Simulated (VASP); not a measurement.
Write the native input for VASP 6.6.1 that does the following.

```yaml
Task: relaxation of cell and atoms
Functional: LDA
Potentials_or_basis: VASP PAW LDA potentials, release 64 (Ga_d, S)
Cutoff: 600 eV
k_mesh: 6 × 6 × 2
Occupations: gaussian, width 0.03 eV
Spin: no spin polarisation
Further_INCAR_settings: LREAL = Auto; ALGO = Normal; EDIFF = 1e-06; IBRION = 2; EDIFFG = -0.01; NSW = 90; ISIF = 3
```

The structure of Ga2S3 lies in POSCAR:

```
Ga2S3
1.0
    6.4120000000      0.0000000000      0.0000000000
   -3.2060000000      5.5529548900      0.0000000000
    0.0000000000      0.0000000000     18.0500000000
Ga S
12 18
Direct
    0.3449000000      0.3571000000      0.2161500000
    0.9878000000      0.3449000000      0.3828166700
    0.6429000000      0.9878000000      0.5494833300
    0.6551000000      0.6429000000      0.7161500000
    0.0122000000      0.6551000000      0.8828166700
    0.3571000000      0.0122000000      0.0494833300
    0.6771000000      0.6666000000      0.3782700000
    0.0105000000      0.6771000000      0.5449366700
    0.3334000000      0.0105000000      0.7116033300
    0.3229000000      0.3334000000      0.8782700000
    0.9895000000      0.3229000000      0.0449366700
    0.6666000000      0.9895000000      0.2116033300
    0.3232000000      0.3350000000      0.3439300000
    0.9882000000      0.3232000000      0.5105966700
    0.6650000000      0.9882000000      0.6772633300
    0.6768000000      0.6650000000      0.8439300000
    0.0118000000      0.6768000000      0.0105966700
    0.3350000000      0.0118000000      0.1772633300
    0.0002000000      0.3353000000      0.1736300000
    0.6649000000      0.0002000000      0.3402966700
    0.6647000000      0.6649000000      0.5069633300
    0.9998000000      0.6647000000      0.6736300000
    0.3351000000      0.9998000000      0.8402966700
    0.3353000000      0.3351000000      0.0069633300
    0.6625000000      0.6682000000      0.1724600000
    0.9943000000      0.6625000000      0.3391266700
    0.3318000000      0.9943000000      0.5057933300
    0.3375000000      0.3318000000      0.6724600000
    0.0057000000      0.3375000000      0.8391266700
    0.6682000000      0.0057000000      0.0057933300
```

The cell was built by a generator and needn't be a form met in nature.

These files were run (other wordings do the same):

INCAR

```
PREC = Accurate
ENCUT = 600
EDIFF = 1E-6
ISMEAR = 0
SIGMA = 0.03
LREAL = Auto
LASPH = True
NELM = 80
ALGO = Normal
ISIF = 3
LWAVE = False
LCHARG = False
IBRION = 2
NSW = 90
EDIFFG = -0.01
KPAR = 8
```

KPOINTS

```
Automatic mesh
0
Gamma
  6 6 2
```

Potentials or basis: VASP PAW LDA potentials, release 64 (Ga_d, S).

Command:

```console
$ cat potpaw_LDA.64/Ga_d/POTCAR potpaw_LDA.64/S/POTCAR > POTCAR
$ mpirun -np 8 vasp_std > vasp.out
```

It gave:

* Relaxed volume: 20.42 Å³/atom
* Relaxed cell: a = 6.299 Å, b = 6.299 Å, c = 17.827 Å, α = 90.00°, β = 90.00°, γ = 120.00°
* Space group after relaxing (to 0.05 Å): P6_1 (No. 169)
* Energy gained by relaxing: 13.0 meV/atom
* Ionic steps: 34
* Pressure after relaxing: 0.0 GPa
* Largest force after relaxing: 0.009 eV/Å
* Band gap on the k mesh: 1.78 eV, direct

It took 2 h on 8 MPI ranks on AMD EPYC 9R45 96-Core Processor (Zen 5), with other jobs on the host, peak memory 1.5 GiB a rank.
